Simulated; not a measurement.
Method: DFT PBE, scalar-relativistic, plane waves, PAW. All cells share a 420 eV cutoff and Γ-centred k meshes spaced about 0.3 Å⁻¹ or finer (0.25 for metals, 2π included). Collinear spin in cells that started with moments and kept them past the coarse steps, no spin elsewhere.

All energies are static (0 K, no zero-point motion). All come from trial cells, and lower structures may exist.

Question: These unrelaxed guesses for CsYb₃Ta₂W are each relaxed within their symmetry. Order them by the energy at which they end, lowest first.
A.

```xyz
7
Lattice="4.6508 0.0000 0.0000 0.0000 4.6508 0.0000 0.0000 0.0000 9.2149" Properties=species:S:1:pos:R:3 pbc="T T T"
Cs    0.0000    0.0000    0.0000
Yb    0.0000    0.0000    3.3360
Yb    0.0000    0.0000    5.8789
Yb    2.3254    2.3254    0.0000
Ta    0.0000    2.3254    4.6074
Ta    2.3254    0.0000    4.6074
W     2.3254    2.3254    4.6074
```

B.

```xyz
7
Lattice="2.7189 -4.1782 0.0000 2.7189 4.1782 0.0000 0.0000 0.0000 7.8270" Properties=species:S:1:pos:R:3 pbc="T T T"
Cs    2.7189    0.0000    0.0000
Yb    1.3594    2.0891    3.9135
Yb    1.3594   -2.0891    3.9135
Yb    2.7189    0.0000    3.9135
Ta    0.0000    0.0000    6.5040
Ta    0.0000    0.0000    1.3230
W     0.0000    0.0000    3.9135
```

C.

```xyz
7
Lattice="2.9075 1.6786 4.9866 -2.9075 1.6786 4.9866 0.0000 -3.3573 4.9866" Properties=species:S:1:pos:R:3 pbc="T T T"
Cs    0.0000    0.0000    7.4799
Yb   -1.4537   -0.8393    4.9866
Yb    0.0000    1.6786    4.9866
Yb    1.4537   -0.8393    4.9866
Ta    0.0000    0.0000    3.3128
Ta    0.0000    0.0000   11.6471
W     0.0000    0.0000    0.0000
```

Answer: A (ends in P4/mmm, 0 meV/atom), C (ends in R-3m, 18 meV/atom), B (ends in Cmmm, 168 meV/atom). Even the lowest end lies +1.28 eV/atom against the elements.

Spin–orbit coupling, which can matter for Ta and W, is left out. A magnetic state wasn't ruled out in cells without spin, among them P4/mmm, Cmmm. The 4f shell of Yb is treated without a Hubbard U. Cells relaxed within their symmetry can be saddle points. Some candidate types were left out of the draw beforehand, so a known form may be missing.

Time and hardware: 6 of the runs behind this (PBE cell relaxation; inputs of 7 atoms) needed 3.5 to 11 min of wall time each (median 7.8 min), on one thread of Intel Xeon Platinum 8259CL (Skylake/Cascade Lake). Launch command: `dft run input.yaml --threads 1 --pin off --max-ram 2560MiB --backend cpu --events-out ev --progress --plain --runs-dir out`. The hosts were shared with other jobs. The program was a development build.
